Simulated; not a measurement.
**Structure optimisation: gold, hcp**

All numbers below come from DFT, PBEsol, plane waves (420 eV) with PAW, scalar-relativistic. The PAW files were generated under PBE, with cores re-solved for the functional.

k-point mesh 13×13×7, Fermi-Dirac smearing 0.1 eV, no spin polarisation. Cell and atoms relax.

Starting structure:

```yaml
crystal:
  lattice:
    - [2.8837471341, 0.0, 0.0]
    - [-1.441873567, 2.4973982762, 0.0]
    - [0.0, 0.0, 4.70915907]
  atoms:
    - { symbol: Au, position: [0.3333333333, 0.6666666667, 0.25] }
    - { symbol: Au, position: [0.6666666667, 0.3333333333, 0.75] }
hamiltonian:
  xc: pbesol
  pseudopotentials:
    kind: paw
    paw:
      Au: "pseudopotentials/Au.paw"
basis:
  ecutwfc: 420
  fft_grid_basis: typed
kpoints:
  mp_grid: { grid: [13, 13, 7], shift: [0, 0, 0] }
magnetization:
  spin_polarized: false
scf:
  occupations: { method: fermi_dirac, width: 0.1 }
relax:
  max_steps: 60
  f_tol: 0.01
  cell: {}
```

**Question.** What cell does the relaxation end in?

**Answer.** P6_3/mmc with a = 2.864 Å, c = 4.790 Å (c/a = 1.672); 17.02 Å³ per atom against 16.96 at the start (0.4 %).

**Question.** How much energy does the relaxation gain?

**Answer.** 2.7 meV per atom.

The PBEsol relaxation behind this (2 atoms in its input) took 17 s on 2 threads of Intel Xeon Platinum 8259CL (Skylake/Cascade Lake). The host was shared with other jobs. The program was a development build.
